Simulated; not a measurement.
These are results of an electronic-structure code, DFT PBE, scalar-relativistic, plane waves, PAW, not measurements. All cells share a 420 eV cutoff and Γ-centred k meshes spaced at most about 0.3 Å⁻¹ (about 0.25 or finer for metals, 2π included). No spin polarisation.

These are static total energies at zero pressure.

Two forms of Zn2S were relaxed alike.

A.

```
Zn S
1.0
     2.65994   -2.63029    0.00000
     2.65994    2.63029    0.00000
    -1.52773    0.00000   12.75526
Zn S
6 3
Direct
  0.01663 0.42042 0.89009
  0.57958 0.98337 0.10991
  0.87322 0.66502 0.52028
  0.33498 0.12678 0.47972
  0.14730 0.58779 0.33477
  0.41221 0.85270 0.66523
  0.04803 0.95197 0.00000
  0.61311 0.51571 0.22065
  0.48429 0.38689 0.77935
```

B.

```
Zn S
1.0
     3.52624    0.00000    0.00000
    -1.76312    3.05381    0.00000
     0.00000    0.00000    4.83313
Zn S
2 1
Direct
  0.33333 0.66667 0.30577
  0.66667 0.33333 0.69423
  0.00000 0.00000 0.00000
```

Question: Which form is favoured at zero pressure, and by what margin per atom?

Answer: A is lower, by 181 meV/atom. A has space group C2 (No. 5), 19.8 Å³/atom and no gap on its mesh; B has the anti-cadmium iodide type, space group P-3m1 (No. 164), 17.3 Å³/atom and no gap. Counting S atoms around Zn (those within 1.25 times the shortest such distance or 1.15 times the sum of covalent radii, 1.27 where that leaves under three; the shortest distance is added where it exceeds 1.18 times the sum of covalent radii; a slash parts the counts of unlike sites), A has Zn 2/4/5 from 3.9 Å and B has Zn 3. The lower one is the more open, so pressure narrows the difference. Origin: A, invented, then shaken at random and relaxed again; B, invented.

Cells relaxed within their symmetry can be saddle points.
